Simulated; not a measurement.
A generator proposed this cell of TaAl3N4.

```yaml
crystal:
  lattice:
    - [3.13521, 0.00000, 0.00000]
    - [-1.56760, 2.71517, 0.00000]
    - [0.00000, 0.00000, 12.30606]
  atoms:
    - { symbol: Ta, position: [0.33333, 0.66667, 0.50000] }
    - { symbol: Al, position: [0.33333, 0.66667, 0.00000] }
    - { symbol: Al, position: [0.33333, 0.66667, 0.25000] }
    - { symbol: Al, position: [0.33333, 0.66667, 0.75000] }
    - { symbol: N, position: [0.00000, 0.00000, 0.87500] }
    - { symbol: N, position: [0.00000, 0.00000, 0.12500] }
    - { symbol: N, position: [0.00000, 0.00000, 0.37500] }
    - { symbol: N, position: [0.00000, 0.00000, 0.62500] }
```

These are results of DFT PBE, scalar-relativistic, plane waves, PAW, not measurements. Plane waves to 420 eV, a k mesh through Γ of 6×6×2 on the computed 8-atom cell and Gaussian smearing (0.10 eV); no spin polarisation.

The zero of energy is the elements' standard structures at the same level (N₂ as a molecule); no fitted shifts are applied.

Question: What does a single point on this coarse mesh give?

Answer: The pressure is -38.2 GPa (the mean over three directions, positive in compression), the largest force is 0.92 eV/Å, and the energy is −0.06 eV/atom against the elements. The shortest distance is 2.38 Å.

Question: How much does it gain on relaxing, and where does it end?

Answer: Relaxing gains about 0.64 eV/atom (the start's value is from the coarse mesh, so the gain is rough) in 19 ionic steps and ends at −0.70 eV/atom on the finer mesh. The symmetry stays P-6m2 (No. 187). The volume per atom shrinks by 26.9 %, from 13.1 to 9.6 Å³. The shortest distance goes from 2.38 Å (Al–N and Ta–N) to 2.10 Å (Al–N). Conventional cell: a = 2.880 Å, c = 10.658 Å. Around Ta lie 6 N at 2.21 Å, 2 Al at 2.74 Å and 6 Ta at 2.88 Å; Al on a site of symmetry -6m2 is surrounded by 6 N at 2.11 Å; N on its first site has 6 Al at 2.10–2.11 Å; 2 more sites not described.

The last run used a 12×12×4 mesh (in the run's order of axes) for its 8-atom cell and Gaussian smearing of 0.10 eV. Spin–orbit coupling, which can matter for Ta, is left out. The relaxation can't lower the symmetry of the start. Symmetry constrained the relaxation, so the result can be a saddle point. Another cell of TaAl3N4 relaxed alike, in P-3m1, lies 277 meV/atom lower, so this cell isn't the stable form at this level.

Wall times with 8 atoms in the input, where recorded: PBE single point (2 runs), 2.1 to 8.3 s each; PBE cell relaxation (4 runs), 18 to 39 s each. They ran on one thread of Intel Xeon 6975P-C (Granite Rapids). Launch command: `dft run input.yaml --threads 1 --pin off --max-ram 2560MiB --backend cpu --events-out ev --progress --plain --runs-dir out`. Each time covers all that its run computed. The hosts were shared with other jobs. The program was a development build.
